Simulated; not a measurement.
InGa2N3, ordered on the zincblende lattice (Imm2) with 6 atoms a cell at its r2SCAN geometry, run in a PAW code at 3 levels of theory. The cell comes from a prototype generator: it can be a known phase or a hypothetical one. No magnetic order is allowed.

The PBE+SOC input:
```yaml
crystal:
  lattice:
    - [-1.6401866696, 4.9465333393, 2.3378401923]
    - [1.6401866696, -4.9465333393, 2.3378401923]
    - [1.6401866696, 4.9465333393, -2.3378401923]
  atoms:
    - { symbol: Ga, position: [0.670444664, 1.0009181856, 0.6695264784] }
    - { symbol: "N", position: [0.4468350461, 0.2679947543, 0.1788402918] }
    - { symbol: Ga, position: [0.3313917072, 0.0009181856, 0.3304735216] }
    - { symbol: "N", position: [0.0891544625, 0.2679947543, 0.8211597082] }
    - { symbol: In, position: [0.0019870994, 0.0019870994, 0.0] }
    - { symbol: "N", position: [0.7101870208, 0.2101870208, 0.5] }
kpoints:
  mp_grid: { grid: [10, 10, 10] }
  band_path:
    path:
      - [0.0, 0.0, 0.0]
      - [0.5, -0.5, 0.5]
      - [0.2774868317, -0.2774868317, 0.7225131683]
      - [-0.2774868317, 0.2774868317, 0.2774868317]
      - [0.305842875, 0.305842875, -0.305842875]
      - [0.694157125, -0.305842875, 0.305842875]
      - [0.0, 0.5, 0.0]
      - [0.25, 0.25, 0.25]
      - [0.5, 0.0, 0.0]
    npoints: 1
hamiltonian:
  xc: pbe
scf:
  occupations: { method: fermi_dirac, width: 0.02 }
  n_extra_bands: 10
magnetization:
  noncollinear: true
  spin_orbit: true
output:
  forces: true
  stress: true
  eigenvalues: true
  write_density: true
  write_potential: true
  elf: true
  volumetric_format: npy
```

Main results, then, where recorded, the levels near the gap in eV from the Fermi energy (columns number the bands from 0), one row a point of the path (Γ, X, F₀, Σ₀, Λ₀, G₀, R, W, S):
```
Crystal: 6 atoms, lattice volume = 75.870 Å³
Symmetry: 4 space group operations + 4 with time reversal
Magnetic group: BNS 44.230 (UNI 328)
```
```
Basis set: ecut = 420 eV, 1527 PW (Γ), FFT grids on a1+a2, a2, a2+a3
Bands: 64, of which v1, the nominal top of the filled ones, is band 54 counted from 1 (53 counted from 0)
k-points: 171 of 1000 (time reversal used)
Free energy (F): -14319.296788 eV
Fermi energy:    10.211763 eV
--- Forces (eV/Å), atoms counted from 1 ---
  atom   1  Ga      0.00000      0.00442    -0.02729
  atom   2  N       0.00000    -0.04010    -0.00724
  atom   3  Ga      0.00000    -0.00442    -0.02729
  atom   4  N       0.00000      0.04010    -0.00724
  atom   5  In      0.00000      0.00000      0.03625
  atom   6  N       0.00000      0.00000      0.03280
--- Stress (GPa, compression-positive) ---
        5.257538       0.000000       0.000000
        0.000000       5.287993       0.000000
        0.000000       0.000000       5.267546
  P = ⅓ Tr σ = 5.2710 GPa (52.710 kbar)
```
```tsv
band_44	band_45	band_46	band_47	band_48	band_49	band_50	band_51	band_52	band_53	band_54	band_55	band_56	band_57	band_58	band_59
-2.495	-2.495	-1.870	-1.870	-0.512	-0.512	-0.474	-0.474	-0.372	-0.372	0.351	0.351	4.536	4.536	5.466	5.466
-3.014	-3.014	-2.377	-2.377	-1.715	-1.715	-1.040	-1.040	-0.543	-0.543	2.532	2.532	3.600	3.600	3.646	3.646
-3.234	-3.197	-2.867	-2.864	-2.762	-2.751	-2.451	-2.407	-1.643	-1.633	2.947	2.960	3.618	3.636	5.274	5.294
-3.234	-3.197	-2.867	-2.864	-2.762	-2.751	-2.451	-2.407	-1.643	-1.633	2.947	2.960	3.618	3.636	5.274	5.294
-2.310	-2.310	-1.550	-1.550	-1.332	-1.332	-1.151	-1.151	-0.820	-0.820	3.038	3.038	3.530	3.530	3.821	3.821
-2.310	-2.310	-1.550	-1.550	-1.332	-1.332	-1.151	-1.151	-0.820	-0.820	3.038	3.038	3.530	3.530	3.821	3.821
-3.883	-3.883	-2.705	-2.705	-2.640	-2.640	-1.359	-1.359	-1.319	-1.319	3.482	3.482	5.522	5.522	5.707	5.707
-3.851	-3.815	-2.479	-2.466	-2.372	-2.367	-1.747	-1.698	-1.635	-1.606	4.235	4.248	4.647	4.708	5.452	5.459
-1.991	-1.991	-1.842	-1.842	-1.809	-1.809	-1.274	-1.274	-0.940	-0.940	3.158	3.158	3.871	3.871	4.185	4.185
```

With PBE+SOC the gap is 0.72 eV and direct, at Γ.

**Question.** In the first input these blocks are replaced (the band path and keys that only write files left aside):
```yaml
hamiltonian:
  xc: r2scan
scf:
  occupations: { method: fixed }
  n_extra_bands: 5
```
(magnetization left out)
What comes out?

**Answer.**
```
Basis set: ecut = 500 eV, 1935 PW (Γ), FFT grids on a1+a2, a2+a3, a3
Bands: 32, of which v1, the nominal top of the filled ones, is band 27 counted from 1 (26 counted from 0)
k-points: 171 of 1000 (time reversal used)
Free energy (F): -14349.377939 eV
Fermi energy:    9.588032 eV
--- Forces (eV/Å), atoms counted from 1 ---
  atom   1  Ga      0.00000      0.00116      0.00157
  atom   2  N       0.00000    -0.00288      0.00082
  atom   3  Ga      0.00000    -0.00116      0.00157
  atom   4  N       0.00000      0.00288      0.00082
  atom   5  In      0.00000      0.00000      0.00009
  atom   6  N       0.00000      0.00000    -0.00486
--- Stress (GPa, compression-positive) ---
        0.017585       0.000000       0.000000
        0.000000      -0.019152       0.000000
        0.000000       0.000000       0.012888
  P = ⅓ Tr σ = 0.0038 GPa (0.038 kbar)
```
```tsv
band_22	band_23	band_24	band_25	band_26	band_27	band_28	band_29
-2.186	-1.539	-0.139	-0.102	0.000	1.064	5.379	6.335
-2.729	-2.039	-1.357	-0.687	-0.174	3.281	4.447	4.453
-2.919	-2.556	-2.442	-2.105	-1.296	3.726	4.433	6.197
-2.919	-2.556	-2.442	-2.105	-1.296	3.726	4.433	6.197
-1.999	-1.212	-0.980	-0.791	-0.462	3.834	4.389	4.668
-1.999	-1.212	-0.980	-0.791	-0.462	3.834	4.389	4.668
-3.578	-2.362	-2.341	-1.000	-0.980	4.340	6.410	6.570
-3.566	-2.129	-2.034	-1.379	-1.282	5.112	5.560	6.327
-1.670	-1.510	-1.465	-0.913	-0.585	3.965	4.719	5.064
```
r2SCAN gives a direct gap of 1.06 eV at Γ. The mean stress is close to zero (0.00 GPa).

HSE06. Against the first input these blocks differ (the band path and keys that only write files left aside):
```yaml
kpoints:
  mp_grid: { grid: [6, 6, 6] }
hamiltonian:
  xc: hse06
scf:
  occupations: { method: fixed }
  n_extra_bands: 5
```
(magnetization left out)

```
Basis set: ecut = 420 eV, 1527 PW (Γ), FFT grids on a1+a2, a2+a3, a3
Bands: 32, of which v1, the nominal top of the filled ones, is band 27 counted from 1 (26 counted from 0)
k-points: 46 of 216 (time reversal used)
Exchange kernel: α = 0.2500, screened, ω = 0.2079 Å⁻¹, Wigner–Seitz truncation, v(0) = 1046.2949 eV·Å³, q-mesh 6×6×6
hybrid outer 1: dexx = +2.754e-2 eV, tail = 7.31e-5 eV
hybrid outer 2: dexx = +1.134e-6 eV, tail = 2.89e-8 eV, Δε = 2.66e-3 eV, ΔF = 4.39e-3 eV/Å
Free energy (F): -14322.001153 eV
Fermi energy:    9.055252 eV
--- Forces (eV/Å), atoms counted from 1 ---
  atom   1  Ga      0.00000      0.00650      0.00266
  atom   2  N       0.00000    -0.09492    -0.06440
  atom   3  Ga      0.00000    -0.00650      0.00266
  atom   4  N       0.00000      0.09492    -0.06440
  atom   5  In      0.00000      0.00000    -0.03084
  atom   6  N       0.00000      0.00000      0.15430
--- Stress (GPa, compression-positive) ---
       -0.450173       0.000000       0.000000
        0.000000      -0.597019       0.000000
        0.000000       0.000000      -0.718979
  P = ⅓ Tr σ = -0.5887 GPa (-5.887 kbar)
```
```tsv
band_22	band_23	band_24	band_25	band_26	band_27	band_28	band_29
-2.282	-1.624	-0.137	-0.100	0.000	1.824	6.147	7.096
-2.856	-2.124	-1.427	-0.713	-0.191	4.000	5.262	5.294
-3.063	-2.684	-2.554	-2.207	-1.351	4.410	5.123	7.144
-3.063	-2.684	-2.554	-2.207	-1.351	4.410	5.123	7.144
-2.099	-1.263	-1.023	-0.811	-0.499	4.682	5.224	5.438
-2.099	-1.263	-1.023	-0.811	-0.499	4.682	5.224	5.438
-3.769	-2.480	-2.459	-1.047	-1.019	5.180	7.228	7.322
-3.757	-2.234	-2.116	-1.438	-1.348	6.003	6.388	7.120
-1.746	-1.577	-1.534	-0.943	-0.631	4.822	5.554	5.913
```

With HSE06 the gap is 1.82 eV and direct, at Γ. The mean pressure at these positions is -0.6 GPa, compression counted positive. (The program warns that its thresholds are loose for a hybrid's stress.)

The hybrids run on coarser meshes, which limits their stresses and small splittings of levels.

Totals of different functionals, or with and without spin-orbit coupling, can't be compared.

Only the levels marked +SOC include spin-orbit coupling.

Cost: 6 timed runs behind this (inputs of 6 atoms) took 14 s to 3.4 min of wall time each (median 80 s), on 4 threads of Arm Neoverse V2. Among them: PBE band structure, 14 s; r2SCAN single point, 26 s; r2SCAN relaxation, 65 s; PBE relaxation, 1.8 min; HSE06 single point, 3.4 min. Launch command: `dft run input.yaml --threads 4 --pin off --max-ram 6451MiB --backend cpu --events-out ev --progress --plain --runs-dir out`. The times give a sense of scale, and aren't a controlled comparison. The hosts were shared, and the program was a development build.
